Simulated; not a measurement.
Computed with DFT PBE, scalar-relativistic, plane waves, PAW. Cutoff 420 eV, Γ-centred meshes of about 0.25 Å⁻¹ or finer for metals and 0.3 Å⁻¹ for insulators (2π included), Gaussian smearing. No spin polarisation.

Temperature and zero-point effects are left out.

Two forms of TaGe₄Pt were relaxed alike.

A.

```
Ta Ge Pt
1.0
     4.43694    0.00000    0.00000
     0.00000    4.43694    0.00000
     0.00000    0.00000    5.67402
Ta Ge Pt
1 4 1
Direct
  0.00000 0.00000 0.50000
  0.00000 0.50000 0.22467
  0.50000 0.00000 0.77533
  0.00000 0.50000 0.77533
  0.50000 0.00000 0.22467
  0.50000 0.50000 0.50000
```

B.

```
Ta Ge Pt
1.0
     3.49867    0.00000    0.00000
     0.00000    3.49867    0.00000
     0.00000    0.00000    8.16174
Ta Ge Pt
1 4 1
Direct
  0.00000 0.00000 0.00000
  0.00000 0.00000 0.65921
  0.50000 0.50000 0.83675
  0.00000 0.00000 0.34079
  0.50000 0.50000 0.16325
  0.50000 0.50000 0.50000
```

**Question.** Which form is favoured at zero pressure, and by what margin per atom?

**Answer.** B is lower, by 38 meV/atom. A has space group P4/mmm (No. 123), 18.6 Å³/atom and no gap on its mesh; B has space group P4/mmm (No. 123), 16.7 Å³/atom and no gap. Counting Ge atoms around Pt and Ta (those within 1.25 times the shortest such distance or 1.15 times the sum of covalent radii), A has Ta 8, Pt 8 and B has Ta 10, Pt 10. A and B both hold Ge–Ge pairs. The denser one is the lower, and pressure would at first widen the difference. Both come from trial cells of a structure search, whose lowest cell (Cm, 17.7 Å³/atom) lies 16 meV/atom below the lower of the two.

These runs have no spin–orbit coupling, which can matter for Pt and Ta. Cells relaxed within their symmetry can be saddle points. Some structure types and database cells were kept out of the candidates from the start, so a known form may be missing.

Run times: 3 of the runs behind this (PBE cell relaxation; inputs of 6 atoms) took 1.8 to 14 min of wall time each, on one thread of Intel Xeon at 2.7 GHz. Launch command: `dft run input.yaml --threads 1 --pin off --max-ram 2560MiB --backend cpu --events-out ev --progress --plain --runs-dir out`. The hosts were shared, and the program was a development build.
